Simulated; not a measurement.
An input (plane waves, PAW) for WC-type YAs that has something wrong with it:

```yaml
crystal:
  lattice:
    - [4.019204328561, -5.773500421966e-11, 0.0]
    - [-2.00960216423, 3.480733051563, 0.0]
    - [0.0, 0.0, 3.6620561231]
  atoms:
    - { symbol: "Y", position: [-3.700743415525e-17, 0.0, 0.0] }
    - { symbol: As, position: [0.6666666666667, 0.3333333333333, 0.5] }
basis:
  ecutwfc: 420
  ecutrho_ratio: 4
kpoints:
  mp_grid: { grid: [0, 10, 10] }
hamiltonian:
  xc: pbe
scf:
  occupations: { method: gaussian, width: 0.05 }
  max_iter: 100
output:
  forces: true
  stress: true
```

Launched as:
```sh
dft run input.yaml --threads 2 --pin off --max-ram 2662MiB --backend cpu --events-out ev --progress --plain --runs-dir out
```

Q: What is wrong with it?

A: A k-mesh with a zero. Against the sound input: kpoints.mp_grid.grid: [10, 10, 10] → [0, 10, 10] (the cap on iterations is only a precaution).

What the program printed:

```
Error: invalid value for `kpoints.mp_grid.grid`: each dimension must be in 1..=255
```

The input was refused before any iteration. Run time: 0.06 s on 2 threads of Arm Neoverse V1, on a shared host, peak memory 0.076 GiB. The run before the change (PBE, 420 eV, 10×10×10 mesh) gave:

| run | P (GPa) | gap on the mesh (eV) | cell moment (μB) | largest force component (eV/Å) |
| --- | --- | --- | --- | --- |
| sound | 0.0 | metal | – | 0.000 |

This is a trial structure; measured cells of the compound in the Crystallography Open Database are in space group Fm-3m (rock salt).
